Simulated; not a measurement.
All numbers below come from DFT PBE, scalar-relativistic, plane waves, PAW. Settings: cutoff 420 eV, Γ-centred meshes spaced at most about 0.3 Å⁻¹, and about 0.25 Å⁻¹ or finer for metals (2π included), Gaussian smearing. No spin polarisation.

Each guess is relaxed in cell and atoms at zero pressure, on a coarse mesh first where it starts far from rest and then on a converged one. The steps can't lower the symmetry of the start, but it can rise. Energies are static (0 K, no zero-point motion).

Two unrelaxed guesses for GaSe₃:

A.

```xyz
8
Lattice="6.4128 0.0000 0.0000 -3.2064 5.5537 0.0000 0.0000 0.0000 5.1226" Properties=species:S:1:pos:R:3 pbc="T T T"
Ga    3.2065    1.8512    1.2806
Ga    0.0000    3.7025    3.8419
Se    1.5663    0.9044    3.8419
Se    4.8464    0.9044    3.8419
Se    3.2064    3.7450    3.8419
Se    1.6401    4.6493    1.2806
Se   -1.6400    4.6493    1.2806
Se    0.0000    1.8087    1.2806
```

B.

```xyz
4
Lattice="4.0732 0.0000 0.0000 0.0000 4.0732 0.0000 0.0000 0.0000 4.0732" Properties=species:S:1:pos:R:3 pbc="T T T"
Ga    2.0366    2.0366    2.0366
Se    0.0000    2.0366    2.0366
Se    2.0366    0.0000    2.0366
Se    2.0366    2.0366    0.0000
```

Question: Where do they end, and which end is lower?

Answer: A ends lower, by 0.38 eV/atom. A: P6_3/mmc at 22.8 Å³/atom → P6_3/mmc at 22.2 Å³/atom; B: Pm-3m at 16.9 Å³/atom → Pm-3m (ReO3 type) at 32.0 Å³/atom. Counting Se atoms around Ga (those within 1.25 times the shortest such distance or 1.15 times the sum of covalent radii, 1.27 where that leaves under three), the end of A and the end of B both have Ga 6. End of A. Conventional cell: a = 7.563 Å, c = 3.582 Å. Ga is surrounded by 6 Se at 2.67 Å; Se is surrounded by 2 Ga at 2.67 Å and 4 Se at 2.99 Å. End of B. Conventional cell: a = 5.042 Å. Around Ga lie 6 Se at 2.52 Å; Se has 2 Ga at 2.52 Å.

Ends held by symmetry can be saddle points. Neither end is the lowest form computed: that has space group Im-3m (No. 229) and lies 153 meV/atom below the better end. Even the lowest of the cells shown lies +0.08 eV/atom against the elements. In Pm-3m an odd number of electrons in the primitive cell allows no gap without spin; a larger cell or a magnetic state could open one. Some types were kept out of the candidates beforehand, so the set may lack a known form.
